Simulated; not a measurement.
## TaO$_{2}$: computed properties

These are results of an electronic-structure code, DFT PBE+D3(BJ), scalar-relativistic, plane waves, PAW, not measurements.

Plane waves to 420 eV, a k mesh through Γ of 15×15×4 on the computed 6-atom cell and Gaussian smearing (0.10 eV); no spin polarisation.

The structure is relaxed at this level of theory with its symmetry kept, and needn't be the ground state of this composition.

```
CELL_PARAMETERS angstrom
3.02528 0.00000 0.00000
-1.51264 2.61997 0.00000
0.00000 0.00000 10.29717
ATOMIC_POSITIONS crystal
Ta 0.00000 0.00000 0.00000
Ta 0.00000 0.00000 0.50000
O 0.33333 0.66667 0.89073
O 0.66667 0.33333 0.10927
O 0.33333 0.66667 0.60927
O 0.66667 0.33333 0.39073
```

* Space group: P6_3/mmc (No. 194)
* Volume per atom: 13.60 Å³
* Kohn–Sham band gap: none (metal)
* Density of states at the Fermi level: 3.9 states/eV per cell
* Orbital (Löwdin) character within 0.5 eV of the Fermi level: Ta 5d 72 %, O 2p 25 %
* Bader charge by site (e): Ta (2 in the cell) 2.43, O (4 in the cell) -1.22

Spin-orbit coupling is left out, which matters for the bands of heavy elements.

The cell was found from a structure generator's guess, not taken from experiment. Löwdin shares on free-atom orbitals overweight diffuse shells.

Wall-clock times with 6 atoms in the input, where recorded: PBE+D3(BJ) cell relaxation, 54 s; PBE+D3(BJ) single point, 65 s. They ran on one thread of Intel Xeon 6975P-C (Granite Rapids). This isn't a like-for-like benchmark. The hosts were shared, so the times are rough. The program was a development build.
